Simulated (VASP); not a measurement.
# AgNbO3 in VASP: one cell, several levels of theory, part 2 of 2

The system is AgNbO3, cubic perovskite, a generated structure that needn't be the ground state.

VASP 6.6.1, plane waves, PAW.

## (3) r2SCAN at this geometry

The input, INCAR:

```
ENCUT = 520.000000
SIGMA = 0.010000
EDIFF = 1.00e-07
ALGO = Normal
METAGGA = R2SCAN
PREC = Accurate
IBRION = -1
ISIF = 2
ISMEAR = 0
NBANDS = 29
NELM = 120
NSW = 0
LASPH = .TRUE.
LCHARG = .FALSE.
LWAVE = .FALSE.
LREAL = .FALSE.
```

The input, KPOINTS:

```
KPOINTS created by Atomic Simulation Environment
0
Gamma
6 6 6
0 0 0
```

The input, KPOINTS_OPT:

```
special points
4
Reciprocal
0.0000000000 0.0000000000 0.0000000000 1
0.0000000000 0.5000000000 0.0000000000 1
0.5000000000 0.5000000000 0.0000000000 1
0.5000000000 0.5000000000 0.5000000000 1
```

The input, POSCAR:

```
Ag Nb O
 1.0000000000000000
     3.9614587813000002    0.0099036470000000    0.0000000000000000
     0.0099036470000000    3.9614587813000002    0.0000000000000000
     0.0000000000000000    0.0000000000000000    3.9614587813000002
 Ag  Nb  O
   1   1   3
Cartesian
  0.0000000000000000  0.0000000000000000  0.0000000000000000
  1.9856812141500000  1.9856812141500000  1.9807293906500001
  1.9856812141500000  1.9856812141500000  0.0000000000000000
  1.9807293906500001  0.0049518235000000  1.9807293906500001
  0.0049518235000000  1.9807293906500001  1.9807293906500001
```

The run is started by

```console
$ mpirun -np 1 vasp_std
```

Printed to the terminal (iteration lines stand in OSZICAR):

```text
POSCAR found type information on POSCAR AgNbO
 POSCAR found :  3 types and       5 ions
 -----------------------------------------------------------------------------
|                                                                             |
|                                                                             |
|     You enforced a specific xc type in the INCAR file but a different       |
|     I HOPE YOU KNOW WHAT YOU ARE DOING!                                     |
|                                                                             |
 -----------------------------------------------------------------------------

 LDA part: xc-table for (None), standard interpolation
 POSCAR, INCAR and KPOINTS ok, starting setup
 FFT: planning ... GRIDC
 FFT: planning ... GRID_SOFT
 FFT: planning ... GRID
 WAVECAR not read
 entering main loop
 Start KPOINTS_OPT (optional k-point list driver)
k-point batch [1-4\4]
```

OSZICAR:

```text
N       E                     dE             d eps       ncg     rms          rms(c)
DAV:   1     0.355750273955E+03    0.35575E+03   -0.23509E+04  3048   0.149E+03
DAV:   2    -0.657378806063E+02   -0.42149E+03   -0.40534E+03  3607   0.477E+02
DAV:   3    -0.970305498203E+02   -0.31293E+02   -0.30876E+02  4609   0.117E+02
DAV:   4    -0.983737307553E+02   -0.13432E+01   -0.13379E+01  4707   0.208E+01
DAV:   5    -0.984162608511E+02   -0.42530E-01   -0.42507E-01  4257   0.257E+00    0.192E+01
DAV:   6    -0.741509464181E+02    0.24265E+02   -0.27866E+01  4578   0.487E+01    0.728E+00
DAV:   7    -0.744301595779E+02   -0.27921E+00   -0.14991E+00  3503   0.110E+01    0.381E+00
DAV:   8    -0.744776098267E+02   -0.47450E-01   -0.21933E-01  3771   0.462E+00    0.895E-01
DAV:   9    -0.744830930522E+02   -0.54832E-02   -0.56822E-02  5147   0.221E+00    0.405E-01
DAV:  10    -0.744839471911E+02   -0.85414E-03   -0.12278E-02  4354   0.104E+00    0.182E-01
DAV:  11    -0.744835910812E+02    0.35611E-03   -0.24708E-03  4303   0.460E-01    0.774E-02
DAV:  12    -0.744836038245E+02   -0.12743E-04   -0.19960E-04  3878   0.117E-01    0.260E-02
DAV:  13    -0.744836064057E+02   -0.25812E-05   -0.36983E-05  4213   0.755E-02    0.469E-03
DAV:  14    -0.744836070319E+02   -0.62621E-06   -0.46032E-06  3885   0.163E-02    0.377E-03
DAV:  15    -0.744836067002E+02    0.33167E-06   -0.11313E-06  4807   0.848E-03    0.849E-04
DAV:  16    -0.744836066536E+02    0.46613E-07   -0.52763E-08  2078   0.203E-03
   1 F= -.74483607E+02 E0= -.74483607E+02  d E =-.114176E-22
       N       E                     dE             ncg
DAV:   1     0.481991552029E+04   -0.34556E+04      232
DAV:   2     0.312204585736E+04   -0.16979E+04      268
DAV:   3     0.300274478906E+04   -0.11930E+03      358
DAV:   4     0.299908865688E+04   -0.36561E+01      294
DAV:   5     0.299890516225E+04   -0.18349E+00      353
DAV:   6     0.299890219107E+04   -0.29712E-02      315
DAV:   7     0.299890203272E+04   -0.15835E-03      351
DAV:   8     0.299890203196E+04   -0.75908E-06      318
DAV:   9     0.299890203194E+04   -0.28096E-07      230
```

From OUTCAR:

```text
k-points           NKPTS =     52   k-points in BZ     NKDIM =     52   number of bands    NBANDS=     29

   NELECT =      42.0000    total number of electrons

   dimension x,y,z NGX =    30 NGY =   30 NGZ =   30
   dimension x,y,z NGXF=    60 NGYF=   60 NGZF=   60

  energy-cutoff  :      520.00
  volume of cell :       62.17
      direct lattice vectors                 reciprocal lattice vectors
     3.961458781  0.009903647  0.000000000     0.252433839 -0.000631085  0.000000000
     0.009903647  3.961458781  0.000000000    -0.000631085  0.252433839  0.000000000
     0.000000000  0.000000000  3.961458781     0.000000000  0.000000000  0.252432262

 k-points in reciprocal lattice and weights: KPOINTS created by Atomic Simulation Env
   0.00000000  0.00000000  0.00000000       0.005
   0.16666667 -0.00000000  0.00000000       0.019
   0.33333333  0.00000000  0.00000000       0.019
   0.50000000 -0.00000000  0.00000000       0.009
   0.16666667  0.16666667  0.00000000       0.009
   0.33333333  0.16666667  0.00000000       0.019
   0.50000000  0.16666667  0.00000000       0.019
  -0.33333333  0.16666667  0.00000000       0.019
[... 44 more k-points ...]

 E-fermi :   5.0114

 k-point     1 :       0.0000    0.0000    0.0000
  band No.  band energies     occupation
      1     -52.0113      2.00000
      2     -27.3432      2.00000
      3     -27.3417      2.00000
      4     -27.3402      2.00000
      5     -13.8245      2.00000
      6     -13.3198      2.00000
      7     -13.3195      2.00000
      8       1.9213      2.00000
      9       1.9238      2.00000
     10       1.9261      2.00000
     11       3.2928      2.00000
     12       3.2930      2.00000
     13       3.3830      2.00000
     14       3.3894      2.00000
     15       3.3953      2.00000
     16       3.4212      2.00000
     17       3.4323      2.00000
     18       3.4424      2.00000
     19       3.7470      2.00000
     20       3.7536      2.00000
     21       3.7614      2.00000
     22       6.8625      0.00000
     23       6.8631      0.00000
     24       6.8676      0.00000
     25       7.3098      0.00000
     26      10.5666      0.00000
     27      10.5667      0.00000
     28      18.0763      0.00000
     29      18.0842      0.00000

 k-point     2 :       0.1667   -0.0000    0.0000
  band No.  band energies     occupation
      1     -52.0106      2.00000
      2     -27.3868      2.00000
      3     -27.3404      2.00000
      4     -27.3403      2.00000
      5     -13.7285      2.00000
      6     -13.3127      2.00000
      7     -13.1220      2.00000
      8       1.3616      2.00000
      9       1.8257      2.00000
     10       1.8258      2.00000
     11       2.6636      2.00000
     12       2.6831      2.00000
     13       2.6834      2.00000
     14       2.8047      2.00000
     15       3.3679      2.00000
     16       3.4159      2.00000
     17       3.5954      2.00000
     18       3.5955      2.00000
     19       4.0447      2.00000
     20       4.0633      2.00000
     21       4.0658      2.00000
     22       6.8294      0.00000
     23       7.5407      0.00000
     24       7.5427      0.00000
     25       7.9445      0.00000
     26      10.5706      0.00000
     27      11.6911      0.00000
     28      15.9645      0.00000
     29      17.9161      0.00000

 k-point     3 :       0.3333    0.0000    0.0000
  band No.  band energies     occupation
      1     -52.0090      2.00000
      2     -27.4750      2.00000
      3     -27.3377      2.00000
      4     -27.3377      2.00000
      5     -13.6364      2.00000
      6     -13.2996      2.00000
      7     -12.5752      2.00000
      8      -0.0851      2.00000
      9       1.6698      2.00000
     10       1.6700      2.00000
     11       1.8813      2.00000
     12       2.0288      2.00000
     13       2.0299      2.00000
     14       2.1553      2.00000
     15       3.4538      2.00000
     16       3.4556      2.00000
     17       3.4729      2.00000
     18       3.5193      2.00000
     19       4.5283      2.00000
     20       4.5746      2.00000
     21       4.5765      2.00000
     22       6.7562      0.00000
     23       8.7370      0.00000
     24       8.7379      0.00000
     25       9.3353      0.00000
     26      10.5777      0.00000
     27      12.9861      0.00000
     28      14.1010      0.00000
     29      17.6254      0.00000

 k-point     4 :       0.5000   -0.0000    0.0000
  band No.  band energies     occupation
      1     -52.0082      2.00000
      2     -27.5181      2.00000
      3     -27.3364      2.00000
      4     -27.3363      2.00000
      5     -13.6097      2.00000
      6     -13.2929      2.00000
      7     -12.2472      2.00000
      8      -0.8527      2.00000
      9       1.6102      2.00000
     10       1.6664      2.00000
     11       1.6665      2.00000
     12       1.7089      2.00000
     13       1.7100      2.00000
     14       1.9680      2.00000
     15       3.4162      2.00000
     16       3.4168      2.00000
     17       3.5002      2.00000
     18       3.5970      2.00000
     19       4.7018      2.00000
     20       4.7793      2.00000
     21       4.7807      2.00000
     22       6.7186      0.00000
     23       9.3130      0.00000
     24       9.3133      0.00000
     25      10.5752      0.00000
     26      10.5810      0.00000
     27      11.9606      0.00000
     28      14.2694      0.00000
     29      17.5141      0.00000

 k-point     5 :       0.1667    0.1667    0.0000
  band No.  band energies     occupation
      1     -52.0098      2.00000
      2     -27.3862      2.00000
      3     -27.3845      2.00000
      4     -27.3390      2.00000
      5     -13.6184      2.00000
      6     -13.1813      2.00000
      7     -13.0656      2.00000
      8       1.1334      2.00000
      9       1.3708      2.00000
     10       1.7195      2.00000
     11       1.9167      2.00000
     12       2.3308      2.00000
     13       2.6603      2.00000
     14       2.9116      2.00000
     15       3.1754      2.00000
     16       3.4447      2.00000
     17       3.4703      2.00000
     18       3.6473      2.00000
     19       3.9625      2.00000
     20       4.0852      2.00000
     21       4.3318      2.00000
     22       7.5034      0.00000
     23       7.5468      0.00000
     24       7.8180      0.00000
     25       8.6557      0.00000
     26      11.1324      0.00000
     27      12.2760      0.00000
     28      16.0278      0.00000
     29      16.1217      0.00000

 k-point     6 :       0.3333    0.1667    0.0000
  band No.  band energies     occupation
      1     -52.0082      2.00000
      2     -27.4734      2.00000
      3     -27.3825      2.00000
      4     -27.3363      2.00000
      5     -13.5290      2.00000
      6     -13.1215      2.00000
      7     -12.5642      2.00000
      8      -0.1021      2.00000
      9       0.7214      2.00000
     10       1.4771      2.00000
     11       1.5419      2.00000
     12       1.8201      2.00000
     13       2.1407      2.00000
     14       2.7236      2.00000
     15       3.0355      2.00000
     16       3.3182      2.00000
     17       3.5754      2.00000
     18       3.7405      2.00000
     19       4.3090      2.00000
     20       4.4148      2.00000
     21       4.5653      2.00000
     22       7.4891      0.00000
     23       8.7390      0.00000
     24       8.8347      0.00000
     25       9.8348      0.00000
     26      11.3026      0.00000
     27      13.4618      0.00000
     28      14.3369      0.00000
     29      16.2915      0.00000

 k-point     7 :       0.5000    0.1667    0.0000
  band No.  band energies     occupation
      1     -52.0074      2.00000
      2     -27.5165      2.00000
      3     -27.3812      2.00000
      4     -27.3350      2.00000
      5     -13.5063      2.00000
      6     -13.1111      2.00000
      7     -12.2366      2.00000
      8      -0.8619      2.00000
      9       0.4694      2.00000
     10       1.4090      2.00000
     11       1.4979      2.00000
     12       1.5703      2.00000
     13       1.9672      2.00000
     14       2.6625      2.00000
     15       2.9123      2.00000
     16       3.2780      2.00000
     17       3.6606      2.00000
     18       3.7534      2.00000
     19       4.4905      2.00000
     20       4.5906      2.00000
     21       4.6485      2.00000
     22       7.4719      0.00000
     23       9.3219      0.00000
     24       9.4639      0.00000
     25      10.7111      0.00000
     26      11.2904      0.00000
     27      12.5431      0.00000
     28      14.6796      0.00000
     29      16.4222      0.00000

[... the tables of k-points 8 to 52 left out ...]

  Total       -0.0290991     -0.0290991     -0.0286066     -0.1221236      0.0000000      0.0000000
  in kB       -0.7499421     -0.7499421     -0.7372477     -3.1473671      0.0000000      0.0000000
  external PRESSURE =      -0.7457106 kB  Pullay stress =       0.0000000 kB

 POSITION                                       TOTAL-FORCE (eV/Angst)
 -----------------------------------------------------------------------------------
      0.00000      0.00000      0.00000        -0.000000      0.000000      0.000000
      1.98568      1.98568      1.98073        -0.000000     -0.000000      0.000000
      1.98568      1.98568      0.00000         0.000000      0.000000      0.000000
      1.98073      0.00495      1.98073        -0.000000      0.000000      0.000000
      0.00495      1.98073      1.98073        -0.000000      0.000000      0.000000
 -----------------------------------------------------------------------------------
    total drift:                                0.000000      0.000000     -0.000000

  FREE ENERGIE OF THE ION-ELECTRON SYSTEM (eV)
  ---------------------------------------------------
  free  energy   TOTEN  =       -74.4836066536 eV

  energy  without entropy=      -74.4836066536  energy(sigma->0) =      -74.48360665
```

The levels at the points of KPOINTS_OPT are read from vasprun.xml.

Near the gap, in eV above the top of the last filled band v; c is the band after it:

| point | v−1 | v | c | c+1 |
| --- | --- | --- | --- | --- |
| Γ | -1.19 | -1.18 | 1.92 | 1.92 |
| X | -0.17 | -0.16 | 1.77 | 4.37 |
| M | -0.55 | 0.00 | 4.39 | 4.41 |
| R | -0.37 | -0.37 | 4.13 | 5.56 |

r2SCAN gives an indirect gap of 1.77 eV, from M to (0.00, 0.00, 0.50); the least direct gap is 1.93 eV. Pressure: -0.07 GPa; the forces vanish within 0.01 eV/Å.

## (4) Summary

What follows sums up all 2 parts.

```
 level  gap (eV)  pressure (GPa)
   PBE      1.43            4.33
r2SCAN      1.77           -0.07
```

In words: The gap runs from 1.43 eV (PBE) to 1.77 eV (r2SCAN). The pressure is highest with PBE (4.3 GPa) and lowest with r2SCAN (-0.1 GPa), which orders the cells that they would relax to.
